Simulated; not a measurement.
Level of theory: DFT PBE, scalar-relativistic, plane waves, PAW. All cells share a 420 eV cutoff and Γ-centred k meshes spaced at most about 0.3 Å⁻¹ (about 0.25 or finer for metals, 2π included). Spin is collinear in cells that carry moments; the others ran without spin or lost their moments.

All energies are static (0 K, no zero-point motion).

Two forms of CoW2 were relaxed alike.

A. (parallel moments up to 0.4 μB)

```cif
data_structure
_symmetry_space_group_name_H-M 'P6_3/mmc'
_symmetry_Int_Tables_number 194
_cell_length_a 2.7522
_cell_length_b 2.7522
_cell_length_c 13.2719
_cell_angle_alpha 90.000
_cell_angle_beta 90.000
_cell_angle_gamma 120.000
_cell_volume 87.06
loop_
_atom_site_label
_atom_site_type_symbol
_atom_site_symmetry_multiplicity
_atom_site_Wyckoff_symbol
_atom_site_fract_x
_atom_site_fract_y
_atom_site_fract_z
_atom_site_occupancy
Co1 Co 2 c 0.33333 0.66667 0.25000 1
W1 W 4 f 0.33333 0.66667 0.90691 1
```

B. (no moments)

```cif
data_structure
_symmetry_space_group_name_H-M 'P-62m'
_symmetry_Int_Tables_number 189
_cell_length_a 4.7672
_cell_length_b 4.7672
_cell_length_c 4.3917
_cell_angle_alpha 90.000
_cell_angle_beta 90.000
_cell_angle_gamma 120.000
_cell_volume 86.43
loop_
_atom_site_label
_atom_site_type_symbol
_atom_site_symmetry_multiplicity
_atom_site_Wyckoff_symbol
_atom_site_fract_x
_atom_site_fract_y
_atom_site_fract_z
_atom_site_occupancy
Co1 Co 2 c 0.66667 0.33333 0.00000 1
W1 W 1 a 0.00000 0.00000 0.00000 1
W2 W 3 g 0.34069 0.00000 0.50000 1
```

**Question.** Which placement of the atoms is lower in energy, and by how much?

**Answer.** They are level within the accuracy (under 1 meV/atom apart). The two share one framework of sites and differ in which element sits where. A has the 2H molybdenite type, space group P6_3/mmc (No. 194), 14.5 Å³/atom and no gap on its mesh; B has Co and W ordered on hcp sites, space group P-62m (No. 189), 14.4 Å³/atom and no gap. Counting all near atoms (those within 1.25 times the shortest distance at each site), A and B both have Co 12, W 12. Their magnetic states differ too. Even the lower one lies +0.30 eV/atom against the reference forms of the elements (uncorrected), so neither is stable at this level. Both come from invented guesses. The lowest form computed isn't among them: it has Co and W ordered on hcp sites, space group Cmcm (No. 63), 14.4 Å³/atom and lies 5 meV/atom below the best shown.

The k mesh leaves some 4 meV/atom of noise in the energy of each metallic cell. Spin–orbit coupling, which can matter for W, is left out. The magnetic state reached may not be the lowest. Cells relaxed within their symmetry can be saddle points.
